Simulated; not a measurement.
## Structure relaxation of BaMg2

These are results of an electronic-structure code, DFT PBE, scalar-relativistic, plane waves, PAW, not measurements.

BaMg2 was placed on the MoSi2 (C11b) structure type (I4/mmm, No. 139), with Ba in place of Mo, Mg in place of Si, at a guessed volume.

Input of the last, converged step (default PAW datasets):

```yaml
crystal:
  lattice:
    - [-2.0250154603, 2.0250154603, 6.4028085446]
    - [2.0250154603, -2.0250154603, 6.4028085446]
    - [2.0250154603, 2.0250154603, -6.4028085446]
  atoms:
    - { symbol: Ba, position: [0.0, 0.0, 0.0] }
    - { symbol: Mg, position: [0.6960407802, 0.6960407802, 0.0] }
    - { symbol: Mg, position: [0.3039592198, 0.3039592198, 0.0] }
basis:
  ecutwfc: 420
kpoints:
  mp_grid: { grid: [16, 16, 16] }
hamiltonian:
  xc: pbe
scf:
  occupations: { method: gaussian, width: 0.1 }
output:
  forces: true
  stress: true
  eigenvalues: true
relax:
  adjacent_minimum: "off"
  f_tol: 0.01
  max_steps: 80
  cell: { stress_tol: 0.05 }
```

Launched as:

```bash
dft run input.yaml --threads 1 --pin off --max-ram 2560MiB --backend cpu --events-out ev --progress --plain --runs-dir out
```

The run took 3 min on 1 thread of Arm Neoverse V1, on a shared host, peak memory 0.8 GiB.

The program printed at the end:

```
SCF converged after 4 iterations
Free energy (F): -9797.147093 eV
Harris-Foulkes:  -9797.147093 eV  (|F-HF|=5.46e-12)
Internal energy: -9797.135457 eV  (E = F + TS)
E sigma→0 (E₀):  -9797.141275 eV
Entropy (-TS):   -0.011637 eV (-3.879 meV/atom)
Fermi energy:    5.953558 eV
--- Per-component energies (eV) ---
  E_band       = -791.716338
  E_kinetic    = 316.091295
  E_local      = -3856.639226  (includes V_loc(G=0)·N_el)
  E_nonlocal   = 249.171979
  E_hartree    = 1400.057722
  E_xc         = -223.231159
  E_vxc        = -206.770864  (∫ρ·V_xc dr)
  E_paw        = -5811.540327  (= ΣΔE_a)
  E_vpaw       = -93.684999  (= ΣTr[D̂ρ^β])
  E_aug_tail   = -0.000008  (compensation charges beyond the density's cutoff)
  E_ewald      = -1871.045733
  E_smearing   = -0.011637  (= −TS)
  E_closure    = 0.000000  (closes the sum)
  Σ components = -9797.147093   (vs F -9797.147093, Δ=0.00e0)
--- Forces (eV/Å), atoms counted from 1 ---
  atom   1  Ba     0.00000000     0.00000000     0.00000000
  atom   2  Mg     0.00000000     0.00000000    -0.00285924
  atom   3  Mg     0.00000000     0.00000000     0.00285924
  max |Σ_I F_I| component: 6.94e-18 eV/Å
--- Stress (GPa, compression-positive) ---
       -0.014410       0.000000       0.000000
        0.000000      -0.014410       0.000000
        0.000000       0.000000       0.007979
  P = ⅓ Tr σ = -0.0069 GPa (-0.069 kbar)
--- Relaxed structure (3 steps of the walk, 3 accepted, 1 SCFs on fresh bases) ---
  F+E_penalty+E_count = -9797.14709321 eV   max|allowed force component| = 2.859e-3 eV/Å   (the final SCF, on the basis selected at the relaxed cell)
  cell:  # Å, volume = 105.0517 Å³
    - [-2.022225, 2.022225, 6.422207]
    - [2.022225, -2.022225, 6.422207]
    - [2.022225, 2.022225, -6.422207]
  atoms:
    - { symbol: Ba, position: [0.000000, 0.000000, 0.000000] }
    - { symbol: Mg, position: [0.696416, 0.696416, 0.000000] }
    - { symbol: Mg, position: [0.303584, 0.303584, 0.000000] }
```

Absolute energies hang on the potentials; compare differences alone.

The result has space group I4/mmm (No. 139). Ba is coordinated by 10 Mg at 3.81–3.90 Å and 4 Ba at 4.04 Å; Mg has 4 Mg at 3.17 Å, 5 Ba at 3.81–3.90 Å and 4 Mg at 4.04 Å.

Against the elements it lies at 0.00 eV/atom. Energies over the elements count from the elements' standard structures at the same level, with no empirical corrections.

The k mesh leaves about 4 meV/atom of noise in metals.

A structure relaxed within its symmetry needn't be a true minimum.